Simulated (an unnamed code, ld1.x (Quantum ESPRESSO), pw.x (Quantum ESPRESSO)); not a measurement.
**From atom to crystal: PAW potential for rubidium (Rb)**

Rb, PAW, made with ld1.x (Quantum ESPRESSO) 7.5 (PBE, scalar-relativistic). Core [Ar] 3d10, reference 4s2 4p6 5s1 5p0. Waves: 4s (bound): rcut 2.10, rcutus 2.45 bohr; 5s (bound): rcut 2.10, rcutus 2.45 bohr; 4p (bound): rcut 2.80, rcutus 3.55 bohr; 5p (bound, empty): rcut 2.80, rcutus 3.55 bohr; 4d channel at 0.35 Ry: rcut 2.45, rcutus 3.30 bohr; 4d channel at 2.25 Ry: rcut 2.45, rcutus 3.30 bohr; 4f channel at 0.15 Ry: rcut 3.10, rcutus 3.45 bohr. Local part: all-electron potential smoothed inside 2.00 bohr (lloc = -1). Core correction: Bessel-smoothed model core, default radius (core density twice the valence density). Augmentation charge: BESSEL, radius 1.80 bohr.

Atomic tests: configuration tests: test run stopped at test 5 of 5 (negative rho), 1 before it not solved; lowest eigenvalue of the overlap operator: -1.73 (p channel); it is negative, so in a basis up to 400 Ry S is not positive definite.

Crystal test: bcc Rb in pw.x 7.5, no spin, 8³ k-points, Fermi–Dirac smearing 0.01 Ry, cutoffs 40/320 Ry. The lattice is a test structure that the element need not adopt, and mesh and smearing are coarse.

pw.x input:

```
&control
  calculation='scf', prefix='x', pseudo_dir='./', outdir='./tmp', tstress=.true., disk_io='none'
/
&system
  ibrav=0, nat=1, ntyp=1, ecutwfc=40, ecutrho=320, nbnd=12,
  occupations='smearing', smearing='fd', degauss=0.01
/
&electrons
  conv_thr=1e-09, mixing_beta=0.4, electron_maxstep=70
/
ATOMIC_SPECIES
Rb 1.0 Rb.UPF
CELL_PARAMETERS angstrom
  -2.84181503 2.84181503 2.84181503
  2.84181503 -2.84181503 2.84181503
  2.84181503 2.84181503 -2.84181503
ATOMIC_POSITIONS crystal
Rb 0.0000 0.0000 0.0000
K_POINTS automatic
8 8 8 0 0 0
```

```bash
pw.x < Rb.scf.in > Rb.scf.out
```

How does the run end?

Failed (cdiaghg: S matrix not positive definite). The atomic test gives a lowest overlap eigenvalue of -1.73 in the p channel. The ghost test of this file was not conclusive. Its overlap operator is not positive definite. Atomic configuration tests: test run stopped at test 5 of 5 (negative rho), 1 before it not solved. The log shows:

```
Message from routine setup:
     using ibrav=0 with symmetry is DISCOURAGED, use correct ibrav instead
     lattice parameter (alat)  =       9.3015  a.u.
     unit-cell volume          =     619.5039 (a.u.)^3
     number of electrons       =         9.00
     number of Kohn-Sham states=           12
     kinetic-energy cutoff     =      40.0000  Ry
     charge density cutoff     =     320.0000  Ry
     scf convergence threshold =      1.0E-09
     Exchange-correlation= SLA  PW   PBX  PBC
     number of k points=    29  Fermi-Dirac smearing, width (Ry)=  0.0100
     iteration #  1     ecut=    40.00 Ry     beta= 0.40
     Error in routine cdiaghg (38):
     S matrix not positive definite
```
